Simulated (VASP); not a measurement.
# BN: band gap with a hybrid functional, by functional

BN, F-43m (no. 216), 2 atoms in the cell.

| Functional | Gap, path and mesh (eV) | Direct gap, path and mesh (eV) | Gap on the mesh (eV) | Direct gap at Γ (eV) | Time (s) |
|---|---|---|---|---|---|
| HSEsol | 5.68 | 10.48 | 5.68 | 10.48 | 254 |
| B3LYP | 6.53 | 10.89 | 6.53 | 10.89 | 197 |
| B3LYP (VWN5) | 6.53 | 10.89 | 6.53 | 10.89 | 195 |

## Input of the first row

INCAR.step1:
```
SYSTEM = BN
PREC     = Accurate       ! precision mode
ENCUT    = 450            ! plane-wave cutoff, eV
EDIFF    = 1E-5           ! SCF threshold, eV
ISMEAR   = 0              ! smearing method
SIGMA    = 0.02           ! smearing width, eV
LREAL    = .FALSE.        ! projectors in reciprocal space
LASPH    = .TRUE.         ! aspherical terms in the spheres
GGA_COMPAT= .FALSE.      
ALGO     = Normal         ! electronic algorithm
NELM     = 150            ! most SCF steps
ISIF     = 2              ! what is computed and relaxed
LWAVE    = .TRUE.         ! write WAVECAR
LCHARG   = .FALSE.        ! write CHGCAR
GGA      = PE             ! functional
NBANDS   = 11             ! bands
KPAR     = 4             
```

INCAR.step2, as INCAR.step1 but for:
```
- EDIFF = 1E-5
- LWAVE = .TRUE.
- GGA = PE
+ EDIFF = 1E-6
+ LWAVE = .FALSE.
+ ISTART = 1
+ GGA = PS
+ LHFCALC = .TRUE.
+ HFSCREEN = 0.2
+ PRECFOCK = Fast
```

KPOINTS:
```
k-points
0
Gamma
  8 8 8
```

KPOINTS_OPT:
```
path GXWKGLUWLK,UX
6
line-mode
reciprocal
 0.0000000000  0.0000000000  0.0000000000  G
 0.5000000000  0.0000000000  0.5000000000  X

 0.5000000000  0.0000000000  0.5000000000  X
 0.5000000000  0.2500000000  0.7500000000  W

 0.5000000000  0.2500000000  0.7500000000  W
 0.3750000000  0.3750000000  0.7500000000  K

 0.3750000000  0.3750000000  0.7500000000  K
 0.0000000000  0.0000000000  0.0000000000  G

 0.0000000000  0.0000000000  0.0000000000  G
 0.5000000000  0.5000000000  0.5000000000  L

 0.5000000000  0.5000000000  0.5000000000  L
 0.6250000000  0.2500000000  0.6250000000  U

 0.6250000000  0.2500000000  0.6250000000  U
 0.5000000000  0.2500000000  0.7500000000  W

 0.5000000000  0.2500000000  0.7500000000  W
 0.5000000000  0.5000000000  0.5000000000  L

 0.5000000000  0.5000000000  0.5000000000  L
 0.3750000000  0.3750000000  0.7500000000  K

 0.6250000000  0.2500000000  0.6250000000  U
 0.5000000000  0.0000000000  0.5000000000  X
```

POSCAR:
```
BN
1.0
    0.0000000000      1.8130010000      1.8130010000
    1.8130010000      0.0000000000      1.8130010000
    1.8130010000      1.8130010000      0.0000000000
N B
1 1
Direct
    0.2500000000      0.2500000000      0.2500000000
    0.0000000000      0.0000000000      0.0000000000
```

Commands (each step's output is kept before the next begins):
```
cat potpaw_PBE.64/N/POTCAR potpaw_PBE.64/B/POTCAR > POTCAR
cp INCAR.step1 INCAR
mpirun -np 4 vasp_std > vasp.out
cp INCAR.step2 INCAR
mpirun -np 4 vasp_std > vasp.out
```

Changes of the last row against the first:
```
(step 2)
- GGA = PS
- HFSCREEN = 0.2
+ GGA = B5
+ AEXX = 0.2
+ AGGAX = 0.72
+ AGGAC = 0.81
+ ALDAC = 0.19
+ HFRCUT = -1
```

VASP 6.6.1 took 254 s on 4 cores (Intel Xeon Platinum 8488C (Sapphire Rapids)), a shared host.
